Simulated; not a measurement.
input.yaml

```yaml
crystal:
  lattice:
    - [0.0, 2.7663090443, 2.7663090443]
    - [2.7663090443, 0.0, 2.7663090443]
    - [2.7663090443, 2.7663090443, 0.0]
  atoms:
    - { symbol: Si, position: [0.5, 0.5, 0.5] }
    - { symbol: Si, position: [0.75, 0.75, 0.75] }
hamiltonian:
  xc: blyp
  pseudopotentials:
    kind: paw
    paw:
      Si: "pseudopotentials/Si.paw"
basis:
  ecutwfc: 420
  fft_grid_basis: typed
kpoints:
  mp_grid: { grid: [9, 9, 9], shift: [0, 0, 0] }
magnetization:
  spin_polarized: false
scf:
  occupations: { method: fermi_dirac, width: 0.05 }
output:
  stress: true
```

Output

```
Engine: dft, x86_64-unknown-linux-gnu
Pseudopotentials: kind: paw
Pseudopotential: Si, paw, valence charge 4, recommended cutoff 420 eV (normal) 
Functional definition: BLYP
  parameter beta = 0.0042
  parameter a = 0.04918
  parameter b = 0.132
  parameter c = 0.2533
  parameter d = 0.349
  exchange = b88_x(beta = beta)
  correlation = lyp_c(a = a, b = b, c = c, d = d)
Crystal: 2 atoms, lattice volume = 42.338 Å³
Basis set: ecut = 420 eV, 869 PW (Γ), exchange–correlation on 54×54×54 points (8 copies of the dense FFT grid, shifted against one another)
Bands: 8, of which v1, the nominal top of the filled ones, is band 4 counted from 1 (3 counted from 0)
Symmetry: 48 space group operations
Space group: Fd-3m (ITA 227), of the structure as read, at distance tolerance 3.5e-5 Å
k-points: 35 of 729
Non-local potential: Si, projectors of the file, l = 0: 2, l = 1: 2, l = 2: 2
PAW form: soft (Blöchl's): semilocal exchange-correlation on the pseudo side does not see the compensation charge
PAW frozen core: Si, regenerated for the run's functional, and the local potential with it (the file was generated under x = pbe(κ = 0.804, μ = 0.2195149727645171), c = pbe(β = 0.06672455060314922))
PAW one-centre angular grid: Si, 110 points (default); XC on 64 Gauss nodes
Initial density: superposition of atomic densities (neutral atoms: chi_scale 0, normalization atom), corrected by the library's trained network
Initial wavefunctions: pseudopotential atomic-orbital guess
Functional: x = b88, c = lyp
SCF iter   1: F=—  HF=-1278.945154 eV  |F-HF|=—  |Δ(HF+E_count)|=         —  Δρ=5.78e-3  dr2=2.21e-2  ethr=1.77e-3  ⟨swp⟩=5.9  Hψ=2488  notcnv=0
SCF iter   2: F=—  HF=-1278.936528 eV  |F-HF|=—  |Δ(HF+E_count)|=   8.63e-3  Δρ=1.99e-3  dr2=2.32e-3  ethr=2.76e-4  ⟨swp⟩=2.1  Hψ=713  notcnv=0
SCF iter   3: F=—  HF=-1278.935601 eV  |F-HF|=—  |Δ(HF+E_count)|=   9.27e-4  Δρ=1.93e-4  dr2=9.14e-6  ethr=2.89e-5  ⟨swp⟩=2.4  Hψ=421  notcnv=0
SCF iter   4: F=—  HF=-1278.935615 eV  |F-HF|=—  |Δ(HF+E_count)|=   1.38e-5  Δρ=2.74e-5  dr2=2.00e-7  ethr=1.14e-7  ⟨swp⟩=2.7  Hψ=420  notcnv=0
iter 5 did not close the SCF: its close was put off for the readings that it lacked (scf_convergence_deferred on its scf_iter line)
SCF iter   5: F=-1278.935615 eV  HF=-1278.935615 eV  |F-HF|=5.92e-9  |Δ(HF+E_count)|=   2.66e-8  Δρ=6.39e-6  dr2=7.45e-9  ethr=2.50e-9  ⟨swp⟩=1.0  Hψ=280  notcnv=0
SCF iter   6: F=-1278.935615 eV  HF=-1278.935615 eV  |F-HF|=1.46e-11  |Δ(HF+E_count)|=   6.97e-9  Δρ=2.41e-7  dr2=1.25e-11  ethr=9.32e-11  ⟨swp⟩=1.8  Hψ=906  notcnv=0
SCF 1 converged in 6 iterations: F = -1278.935615 eV  dr2 = 1.25e-11
SCF converged after 6 iterations
Free energy (F): -1278.935615 eV
Harris-Foulkes:  -1278.935615 eV  (|F-HF|=1.46e-11)
Internal energy: -1278.935613 eV  (E = F + TS)
E sigma→0 (E₀):  -1278.935614 eV
Entropy (-TS):   -0.000002 eV (-0.001 meV/atom)
Fermi energy:    6.469306 eV
--- Per-component energies (eV) ---
  E_band       = 9.550623
  E_kinetic    = 80.171376
  E_local      = -61.690479  (includes V_loc(G=0)·N_el)
  E_nonlocal   = 53.536998
  E_hartree    = 16.492930
  E_xc         = -107.921205
  E_vxc        = -89.831597  (∫ρ·V_xc dr)
  E_paw        = -1035.232186  (= ΣΔE_a)
  E_vpaw       = -5.621533  (= ΣTr[D̂ρ^β])
  E_aug_tail   = 0.000012  (compensation charges beyond the density's cutoff)
  E_ewald      = -224.321956
  E_core_change = 0.028896  (= ΣΔE_core)
  E_smearing   = -0.000002  (= −TS)
  E_closure    = 0.000000  (closes the sum)
  Σ components = -1278.935615   (vs F -1278.935615, Δ=0.00e0)
--- Stress (GPa, compression-positive) ---
        0.001322      -0.000000      -0.000000
        0.000000       0.001322       0.000000
       -0.000000       0.000000       0.001322
  P = ⅓ Tr σ = 0.0013 GPa (0.013 kbar)
```

A run of the BLYP equation of state behind this (2 atoms in its input) took 0.35 s of wall time on 4 threads (processor not recorded). The program was a development build.
